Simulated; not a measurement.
Input, command and steps of a relaxation.

```yaml
crystal:
  lattice:
    - [-3.9790572, 3.9790572, -3.9790572]
    - [3.9790572, 3.9790572, 3.9790572]
    - [3.9790572, -3.9790572, -3.9790572]
  atoms:
    - { symbol: Pd, position: [0.0028754403, 0.5061893812, 0.5002424506] }
    - { symbol: Pd, position: [0.0026239179, 0.9976243764, 0.0055574649] }
    - { symbol: Pd, position: [0.9987442824, 0.7495197486, 0.251518325] }
    - { symbol: Pd, position: [0.4940872596, 0.4956316264, 0.0008450412] }
    - { symbol: Ag, position: [0.7455326879, 0.493628873, 0.7480032649] }
    - { symbol: Ag, position: [0.2487482424, 0.2455071103, 0.4960783297] }
    - { symbol: Ag, position: [0.7501724899, 0.7480999689, 0.4913875976] }
    - { symbol: Ag, position: [0.2526997796, 0.7455377464, 0.9985167326] }
    - { symbol: Os, position: [0.0015068426, 0.2492170027, 0.7512209714] }
    - { symbol: Os, position: [0.4947417101, 0.7503718683, 0.7470592499] }
    - { symbol: Os, position: [0.4978144057, 0.2449059329, 0.2506227717] }
    - { symbol: Os, position: [0.7501547335, 0.2435907006, 0.9997829466] }
    - { symbol: Pt, position: [0.2502260657, 0.0012824604, 0.7507417844] }
    - { symbol: Pt, position: [0.494373978, 0.9984136551, 0.5047412357] }
    - { symbol: Pt, position: [0.748375212, 0.9964066079, 0.2489588875] }
    - { symbol: Pt, position: [0.2435444819, 0.4958838188, 0.2481355507] }
  symmetry: { detect: false }
basis:
  ecutwfc: 420
kpoints:
  mp_grid: { grid: [3, 3, 3], shift: [0.0, 0.0, 0.0] }
hamiltonian:
  xc: pbe
scf:
  occupations: { method: gaussian, width: 0.1 }
  lower_state_search: "off"
output:
  forces: true
  stress: true
  eigenvalues: true
relax:
  adjacent_minimum: "off"
  f_tol: 0.04
  max_steps: 50
  cell: { stress_tol: 0.3 }
```

```bash
dft run input.yaml --threads 4 --pin off --max-ram 9216MiB --backend cpu --events-out ev --progress --plain --runs-dir out
```

Computed with DFT PBE, scalar-relativistic, plane waves, PAW.

Of 6 frames 5 are shown, positions in Å and forces in eV/Å; the SCF threshold varies from step to step. Steps run on the plane waves of an earlier cell, with a Pulay correction in the pressure. The basis is chosen afresh for the last frame, the zero of the energies, and at times for earlier ones too; energy and pressure can step there, also at an unchanged geometry. Where two frames share a geometry here, they differ by under 2 meV/atom and 0.3 GPa.

```xyz
16
Lattice="-3.9791 3.9791 -3.9791 3.9791 3.9791 3.9791 3.9791 -3.9791 -3.9791" Properties=species:S:1:pos:R:3:forces:R:3 pbc="T T T" step=1 free_energy_over_end_meV_per_atom=49.86 pressure_GPa=-3.84
Pd    3.9932    0.0351    0.0122   -0.7164   -0.6496   -0.1908
Pd    3.9813    3.9579    3.9371    0.1865    0.4796    0.9549
Pd    0.0091    5.9556   -1.9925   -0.5046   -0.2578    0.0672
Pd    0.0095    3.9348    0.0028   -0.5473    0.0092    0.0617
Ag    1.9740    1.9543   -3.9787    0.2797    0.1617    0.0438
Ag    1.9610   -0.0073   -1.9868    0.4980   -0.0093    0.1006
Ag    1.9470    4.0065   -1.9635    0.4653   -0.5760   -0.2314
Ag    5.9342   -0.0011   -2.0121    0.1983   -0.1821    0.1820
Os    3.9748   -1.9915   -2.0035    0.2816   -1.2595   -0.2623
Os    3.9898    1.9818   -1.9554    1.2071    1.2829    0.2504
Os   -0.0091    1.9581   -2.0036   -1.3566    0.8468    0.2578
Os    1.9625   -0.0240   -5.9938   -1.0071   -1.2620   -0.4035
Pt    1.9967   -1.9865   -3.9778    0.7760    0.4198   -0.7796
Pt    4.0140    3.9315   -0.0028   -0.3200    0.8532   -0.8122
Pt    1.9776    5.9520   -0.0037    0.8461    0.5543    0.9315
Pt    1.9914    1.9549    0.0167   -0.2866   -0.4112   -0.1701
16
Lattice="-3.9205 3.9195 -3.9170 3.9225 3.9391 3.9345 3.9029 -3.9371 -3.9169" Properties=species:S:1:pos:R:3:forces:R:3 pbc="T T T" step=2 free_energy_over_end_meV_per_atom=37.68 pressure_GPa=10.98
Pd    3.8539   -0.0397   -0.0204    0.7594    0.4668   -0.0630
Pd    3.9453    3.9633    3.9786   -0.3026   -0.5703   -1.0296
Pd   -0.0378    5.8414   -1.9515    0.3521    0.0651   -0.1941
Pd   -0.0343    3.9092    0.0356    0.6061    0.3719    0.0830
Ag    1.9675    1.9415   -3.8873    0.0913    0.0770    0.1062
Ag    1.9670   -0.0013   -1.9475   -0.3492   -0.1455   -0.2770
Ag    1.9403    3.8882   -1.9498   -0.7339    0.0777   -0.0233
Ag    5.8498   -0.0458   -1.9415   -0.1582   -0.3621   -0.0155
Os    3.9415   -2.1269   -2.0077   -0.1237    1.1602    0.2087
Os    4.0585    2.0853   -1.8738   -1.5787   -1.7435   -0.1599
Os   -0.1588    2.0264   -1.9292    1.3080   -0.2481   -0.1404
Os    1.8204   -0.1466   -5.9361    1.1940    1.6743    0.4353
Pt    2.0139   -1.9278   -3.9744   -0.5804   -0.3519    1.2550
Pt    3.9103    3.9982   -0.0438    0.0800   -0.3448    0.8910
Pt    2.0335    5.9199    0.0859   -0.8258   -0.7411   -0.9768
Pt    1.9290    1.8889   -0.0121    0.2620    0.6143   -0.0996
16
Lattice="-3.9817 3.9837 -3.9659 4.0013 4.0330 3.9956 3.9601 -4.0134 -3.9740" Properties=species:S:1:pos:R:3:forces:R:3 pbc="T T T" step=3 free_energy_over_end_meV_per_atom=4.13 pressure_GPa=-3.54
Pd    3.9451   -0.0185   -0.0253   -0.0127    0.0163   -0.0459
Pd    4.0172    4.0350    3.9998    0.0763    0.0410    0.1084
Pd   -0.0192    5.9446   -1.9920    0.0854    0.0481   -0.0488
Pd    0.0031    3.9958    0.0474    0.0887    0.0526    0.0402
Ag    2.0144    1.9777   -3.9337   -0.0179   -0.0381    0.0212
Ag    1.9792   -0.0194   -1.9834   -0.0861    0.0526    0.0031
Ag    1.9584    3.9717   -1.9730   -0.0060    0.0897    0.0316
Ag    5.9541   -0.0415   -1.9637    0.0012    0.0017   -0.0221
Os    3.9955   -2.1055   -2.0314    0.0479   -0.2629    0.0390
Os    4.0772    2.0753   -1.8823    0.3555    0.2565    0.0671
Os   -0.1074    2.0623   -1.9596   -0.2801    0.0083    0.0152
Os    1.8861   -0.0952   -5.9966   -0.3489   -0.4291   -0.0071
Pt    2.0304   -1.9685   -3.9815    0.0370    0.0091   -0.1926
Pt    3.9939    4.0711   -0.0106    0.0037    0.1321   -0.1240
Pt    2.0376    6.0260    0.0766    0.0531   -0.0456    0.1855
Pt    1.9709    1.9427   -0.0164    0.0028    0.0679   -0.0707
16
Lattice="-3.9569 3.9611 -3.9419 3.9819 4.0199 3.9757 3.9321 -3.9949 -3.9509" Properties=species:S:1:pos:R:3:forces:R:3 pbc="T T T" step=4 free_energy_over_end_meV_per_atom=-0.01 pressure_GPa=0.14
Pd    3.9152   -0.0164   -0.0274    0.0149    0.0000   -0.0300
Pd    4.0030    4.0227    3.9856   -0.0014    0.0004   -0.0235
Pd   -0.0045    5.9267   -1.9862    0.0053    0.0077    0.0126
Pd    0.0132    3.9852    0.0556    0.0150    0.0179    0.0169
Ag    2.0073    1.9655   -3.9075   -0.0106   -0.0069    0.0257
Ag    1.9577   -0.0109   -1.9705   -0.0062   -0.0143   -0.0010
Ag    1.9408    3.9659   -1.9624    0.0135   -0.0265   -0.0027
Ag    5.9203   -0.0490   -1.9430   -0.0072    0.0162   -0.0084
Os    3.9743   -2.1079   -2.0151   -0.0084   -0.0081    0.0056
Os    4.0646    2.0703   -1.8662    0.0139    0.0454    0.0176
Os   -0.1183    2.0511   -1.9471    0.0002   -0.0068   -0.0030
Os    1.8595   -0.1178   -5.9601   -0.0448   -0.0507    0.0346
Pt    2.0185   -1.9629   -3.9612    0.0267    0.0171   -0.0159
Pt    3.9702    4.0623   -0.0091    0.0051    0.0279    0.0110
Pt    2.0270    5.9911    0.0849    0.0032    0.0086    0.0018
Pt    1.9628    1.9504   -0.0215   -0.0191   -0.0279   -0.0415
16
Lattice="-3.9617 3.9653 -3.9421 3.9825 4.0177 3.9737 3.9382 -3.9969 -3.9502" Properties=species:S:1:pos:R:3:forces:R:3 pbc="T T T" step=6 free_energy_over_end_meV_per_atom=0.00 pressure_GPa=0.00
Pd    3.9200   -0.0191   -0.0318    0.0061   -0.0033   -0.0076
Pd    4.0023    4.0190    3.9809    0.0088   -0.0058   -0.0044
Pd   -0.0085    5.9272   -1.9903   -0.0006    0.0047    0.0122
Pd    0.0148    3.9890    0.0575   -0.0039    0.0054   -0.0005
Ag    2.0092    1.9652   -3.9046    0.0023   -0.0010   -0.0003
Ag    1.9590   -0.0163   -1.9715   -0.0002   -0.0046   -0.0037
Ag    1.9408    3.9666   -1.9634    0.0075   -0.0068   -0.0054
Ag    5.9259   -0.0517   -1.9445   -0.0069    0.0025   -0.0024
Os    3.9802   -2.1110   -2.0153    0.0050   -0.0027   -0.0012
Os    4.0667    2.0735   -1.8632    0.0020   -0.0164    0.0056
Os   -0.1185    2.0535   -1.9488   -0.0084   -0.0053    0.0022
Os    1.8573   -0.1195   -5.9566   -0.0068    0.0096    0.0139
Pt    2.0271   -1.9615   -3.9625   -0.0022    0.0030    0.0058
Pt    3.9698    4.0665   -0.0078    0.0164    0.0004    0.0032
Pt    2.0247    5.9929    0.0849   -0.0089    0.0052   -0.0091
Pt    1.9617    1.9450   -0.0280   -0.0101    0.0151   -0.0083
```

Time: 65 s on 4 threads of Intel(R) Xeon(R) 6975P-C (Granite Rapids), with other jobs on the host, peak memory 1.5 GiB.

The k mesh is coarse. Spin–orbit coupling is left out, which can shift energies with elements as heavy as these. Spin polarisation was left out, and a magnetic state may lie lower.